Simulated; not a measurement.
An input:

```yaml
crystal:
  lattice:
    - [2.5453095593, 0.0, 0.0]
    - [-1.2726547796, 2.2043027389, 0.0]
    - [0.0, 0.0, 4.1095304719]
  atoms:
    - { symbol: Co, position: [0.3333333333, 0.6666666667, 0.25], spin: 1.714 }
    - { symbol: Co, position: [0.6666666667, 0.3333333333, 0.75], spin: 1.714 }
hamiltonian:
  xc: revpbe
  pseudopotentials:
    kind: paw
    paw:
      Co: "pseudopotentials/Co.paw"
basis:
  ecutwfc: 420
  fft_grid_basis: typed
kpoints:
  mp_grid: { grid: [23, 23, 13], shift: [0, 0, 0] }
magnetization:
  spin_polarized: true
scf:
  occupations: { method: fermi_dirac, width: 0.05 }
output:
  stress: true
```

Output

```
Engine: dft, x86_64-unknown-linux-gnu
Pseudopotentials: kind: paw
Pseudopotential: Co, paw, valence charge 17, recommended cutoff 420 eV (normal) 
Functional definition: revPBE
  parameter kappa = 1.245
  parameter beta = 0.06672455060314922
  exchange = pbe_x(kappa = kappa, mu = beta*pi^2/3)
  correlation = pbe_c(beta = beta)
Crystal: 2 atoms, lattice volume = 23.057 Å³
Basis set: ecut = 420 eV, 451 PW (Γ)
Bands: 23, of which v1, the nominal top of the filled ones, is band 17 counted from 1 (16 counted from 0)
Symmetry: 24 space group operations
Space group: P63/mmc (ITA 194), of the structure as read, at distance tolerance 2.8e-5 Å
Magnetic group: BNS 194.263 (UNI 1493), of the structure as read, at distance tolerance 2.8e-5 Å
k-points: 392 of 6877
Non-local potential: Co, projectors of the file, l = 0: 3, l = 1: 2, l = 2: 3, l = 3: 1
PAW form: soft (Blöchl's): semilocal exchange-correlation on the pseudo side does not see the compensation charge
PAW frozen core: Co, regenerated for the run's functional, and the local potential with it (the file was generated under x = pbe(κ = 0.804, μ = 0.2195149727645171), c = pbe(β = 0.06672455060314922))
PAW one-centre angular grid: Co, 590 points (default); XC on 64 Gauss nodes
Initial density: superposition of atomic densities (chi_scale 0.1, normalization cell)
Starting moments: Σ|m| = 3.428 μB on 2 of 2 sites
Initial wavefunctions: pseudopotential atomic-orbital guess
Functional: x = revpbe(κ = 1.245, μ = 0.2195149727645171), c = pbe(β = 0.06672455060314922)
SCF iter   1: F=—  HF=-10258.621737 eV  |F-HF|=—  |Δ(HF+E_count)|=         —  Δρ=1.10e-1 (↑7.93e-3 ↓1.10e-1)  dr2=1.78e0  dr2_m=5.90e-1  M=3.549 μB ∫|m|=3.714 μB  β_m=0.30  ethr=3.10e-3  ⟨swp⟩=5.5  Hψ=68228  notcnv=0
Mixer restart at iter 1: flushing history
SCF iter   2: F=—  HF=-10258.107719 eV  |F-HF|=—  |Δ(HF+E_count)|=   5.14e-1  Δρ=5.30e-2 (↑3.24e-2 ↓5.30e-2)  dr2=1.15e-1  dr2_m=3.74e-1  M=3.539 μB ∫|m|=3.759 μB  β_m=0.42  ethr=3.10e-3  ⟨swp⟩=2.3  Hψ=31712  notcnv=0  defer=312
SCF iter   3: F=—  HF=-10258.792096 eV  |F-HF|=—  |Δ(HF+E_count)|=   6.84e-1  Δρ=1.98e-2 (↑1.64e-2 ↓1.98e-2)  dr2=6.21e-3  dr2_m=6.81e-2  M=3.464 μB ∫|m|=3.758 μB  β_m=0.52  ethr=3.37e-4  ⟨swp⟩=2.5  Hψ=29023  notcnv=0  defer=312
SCF iter   4: F=—  HF=-10259.189252 eV  |F-HF|=—  |Δ(HF+E_count)|=   3.97e-1  Δρ=1.03e-2 (↑1.03e-2 ↓7.93e-3)  dr2=4.54e-2  dr2_m=9.15e-4  M=3.392 μB ∫|m|=3.748 μB  β_m=0.76  ethr=1.83e-5  ⟨swp⟩=2.0  Hψ=37552  notcnv=0  defer=278
SCF iter   5: F=—  HF=-10259.253581 eV  |F-HF|=—  |Δ(HF+E_count)|=   6.43e-2  Δρ=1.43e-3 (↑6.51e-4 ↓1.43e-3)  dr2=9.15e-5  dr2_m=1.78e-4  M=3.345 μB ∫|m|=3.724 μB  β_m=0.79  ethr=1.83e-5  ⟨swp⟩=2.0  Hψ=36123  notcnv=0  defer=266
SCF iter   6: F=—  HF=-10259.254861 eV  |F-HF|=—  |Δ(HF+E_count)|=   1.28e-3  Δρ=4.38e-4 (↑3.70e-4 ↓4.38e-4)  dr2=7.97e-5  dr2_m=1.18e-5  M=3.339 μB ∫|m|=3.726 μB  β_m=0.90  ethr=2.69e-7  ⟨swp⟩=2.0  Hψ=35254  notcnv=0  defer=239
SCF iter   7: F=—  HF=-10259.255059 eV  |F-HF|=—  |Δ(HF+E_count)|=   1.98e-4  Δρ=2.43e-4 (↑2.41e-4 ↓2.43e-4)  dr2=3.34e-5  dr2_m=7.52e-7  M=3.335 μB ∫|m|=3.726 μB  β_m=0.83  ethr=2.35e-7  ⟨swp⟩=2.4  Hψ=25225  notcnv=0  defer=239
SCF iter   8: F=—  HF=-10259.255071 eV  |F-HF|=—  |Δ(HF+E_count)|=   1.14e-5  Δρ=4.41e-5 (↑4.41e-5 ↓9.63e-6)  dr2=1.96e-7  dr2_m=1.44e-7  M=3.335 μB ∫|m|=3.726 μB  β_m=0.88  ethr=9.82e-8  ⟨swp⟩=2.0  Hψ=24420  notcnv=0  defer=239
SCF iter   9: F=—  HF=-10259.255071 eV  |F-HF|=—  |Δ(HF+E_count)|=   1.32e-7  Δρ=2.47e-5 (↑6.14e-6 ↓2.47e-5)  dr2=1.17e-7  dr2_m=1.96e-8  M=3.334 μB ∫|m|=3.726 μB  β_m=0.94  ethr=5.75e-10  ⟨swp⟩=2.0  Hψ=31701  notcnv=0  defer=239
SCF iter  10: F=—  HF=-10259.255071 eV  |F-HF|=—  |Δ(HF+E_count)|=   1.12e-8  Δρ=6.86e-6 (↑1.12e-6 ↓6.86e-6)  dr2=9.11e-9  dr2_m=2.15e-9  M=3.334 μB ∫|m|=3.726 μB  β_m=0.97  ethr=3.43e-10  ⟨swp⟩=2.2  Hψ=23761  notcnv=0  defer=239
SCF iter  11: F=-10259.255071 eV  HF=-10259.255071 eV  |F-HF|=2.73e-10  |Δ(HF+E_count)|=  6.93e-10  Δρ=8.58e-7 (↑7.85e-7 ↓8.58e-7)  dr2=2.59e-10  dr2_m=5.13e-12  M=3.334 μB ∫|m|=3.726 μB  ethr=2.68e-11  ⟨swp⟩=2.0  Hψ=52814  notcnv=0
SCF 1 converged in 11 iterations: F = -10259.255071 eV  dr2 = 2.59e-10
SCF converged after 11 iterations
Magnetization: 3.3345 μB (18.6672 up, 15.3328 down)
Absolute magnetization: 3.7270 μB (∫|ρ↑−ρ↓|, with the PAW one-centre terms)
Spin contamination: 0.0710 ħ² per cell (⟨S²⟩ above its minimum at these occupations)
Per-site moments (μB) at R_I (Å): [(1.7561679729044706, 1.042049933102357), (1.7561679729044706, 1.042049933102357)]
Free energy (F): -10259.255071 eV
Harris-Foulkes:  -10259.255071 eV  (|F-HF|=2.73e-10)
Internal energy: -10259.238977 eV  (E = F + TS)
E sigma→0 (E₀):  -10259.247024 eV
Entropy (-TS):   -0.016093 eV (-8.047 meV/atom)
Fermi energy:    17.485865 eV
--- Per-component energies (eV) ---
  E_band       = -528.198963
  E_kinetic    = 903.383209
  E_local      = -5837.023648  (includes V_loc(G=0)·N_el)
  E_nonlocal   = 907.906644
  E_hartree    = 2441.040496
  E_xc         = -316.959454
  E_vxc        = -408.438770  (∫ρ·V_xc dr)
  E_paw        = -3037.205349  (= ΣΔE_a)
  E_vpaw       = -976.106013  (= ΣTr[D̂ρ^β])
  E_aug_tail   = 0.000201  (compensation charges beyond the density's cutoff)
  E_ewald      = -5320.315168
  E_core_change = -0.065908  (= ΣΔE_core)
  E_smearing   = -0.016093  (= −TS)
  E_closure    = 0.000000  (closes the sum)
  Σ components = -10259.255071   (vs F -10259.255071, Δ=0.00e0)
--- Stress (GPa, compression-positive) ---
       -7.257287      -0.000000       0.000000
       -0.000000      -7.257287       0.000000
        0.000000       0.000000      -6.778447
  P = ⅓ Tr σ = -7.0977 GPa (-70.977 kbar)
```

Run time: the revPBE equation of state behind this (2 atoms in its input) took 74 s on one thread (processor not recorded). The program was a development build.
